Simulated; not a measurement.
MgS (zincblende) at its r2SCAN geometry, in a PAW code. One PBEsol run serves as the base. The settings are then varied one at a time, some on purpose to values that make no sense. Doubtful ones may also carry a cap on iterations. All numbers are computed, and spin polarisation is off unless an edit sets a moment.

Base input:
```yaml
crystal:
  lattice:
    - [0.0, 2.8308768389, 2.8308768389]
    - [2.8308768389, 0.0, 2.8308768389]
    - [2.8308768389, 2.8308768389, 0.0]
  atoms:
    - { symbol: Mg, position: [0.0, 0.0, 0.0] }
    - { symbol: S, position: [0.25, 0.25, 0.25] }
kpoints:
  mp_grid: { grid: [6, 6, 6] }
hamiltonian:
  xc: pbesol
scf:
  occupations: { method: fixed }
  n_extra_bands: 4
output:
  forces: true
  stress: true
  eigenvalues: true
  write_density: true
  write_potential: true
  elf: true
  volumetric_format: npy
```

Base results:
```
Basis set: ecut = 420 eV, 893 PW (Γ)
Symmetry: 24 space group operations
Space group: F-43m (ITA 216)
k-points: 16 of 216 (time reversal used)
SCF converged after 6 iterations
Free energy (F): -2799.761184 eV
Fermi energy:    3.067549 eV
--- Stress (GPa, compression-positive) ---
       -0.296617       0.000000       0.000000
        0.000000      -0.296617       0.000000
        0.000000       0.000000      -0.296617
  P = ⅓ Tr σ = -0.2966 GPa (-2.966 kbar)
--- Band table (eV; the first three rows and the last of 16) ---
  k-point 0: bands = […, -37.2771, -37.2771, -8.2020, 3.0675, 3.0675, 3.0675, 6.3613, 10.9080, 10.9080, 10.9080]
  k-point 1: bands = […, -37.2772, -37.2772, -8.0474, 1.9724, 2.9771, 2.9771, 7.3809, 10.6505, 11.1598, 11.1598]
  k-point 2: bands = […, -37.2774, -37.2774, -7.7016, 0.5032, 2.8130, 2.8130, 8.0755, 10.8746, 10.8746, 11.0890]
  k-point 15: bands = […, -37.2785, -37.2781, -7.2731, 0.5294, 1.4855, 1.7843, 7.8882, 9.8025, 12.3257, 12.3461]
```
The gap over this mesh is 3.294 eV.

Run as `dft run input.yaml --threads 4 --pin off --max-ram 3686MiB --backend cpu --events-out ev --progress --plain --runs-dir out`. Wall time 0.78 s on 4 threads of Arm Neoverse V1, on a shared host; peak host memory 0.29 GiB.

Problem. These lines are set or replaced. What follows?
```yaml
scf:
  n_extra_bands: 24
```

Solution. Energy, stress and gap stay within 1 meV an atom, 0.1 GPa and 0.005 eV of the base. Empty bands don't enter the energy of an insulator with fixed occupations.

Problem. These lines are set or replaced. What follows?
```yaml
scf:
  mixing: { ndim: 30 }
  max_iter: 57
```

Solution. It converges in 6 iterations, as the base does. This key steers the way to the solution, not the solution: the results stay as they were.

Problem. These lines are set or replaced. What follows?
```yaml
scf:
  occupations: { method: fermi_dirac, width: 0.001 }
```

Solution. Energy, stress and gap stay within 1 meV an atom, 0.1 GPa and 0.005 eV of the base. The width is small against the gap, so it doesn't matter.

Problem. What happens with this change?
```yaml
scf:
  occupations: { method: cold, width: 0.001 }
```

Solution. Energy, stress and gap stay within 1 meV an atom, 0.1 GPa and 0.005 eV of the base. The width is small against the gap, so it doesn't matter.

Problem. What happens with this change?
```yaml
scf:
  mixing: { ndim: 1 }
  max_iter: 60
```

Solution. It converges in 16 iterations against the base's 6. This key steers the way to the solution, not the solution: the results stay as they were.

Problem. These lines are set or replaced. What follows?
```yaml
scf:
  occupations: { method: methfessel_paxton, width: 0.001 }
```

Solution. Energy, stress and gap stay within 1 meV an atom, 0.1 GPa and 0.005 eV of the base. The width is small against the gap, so it doesn't matter.
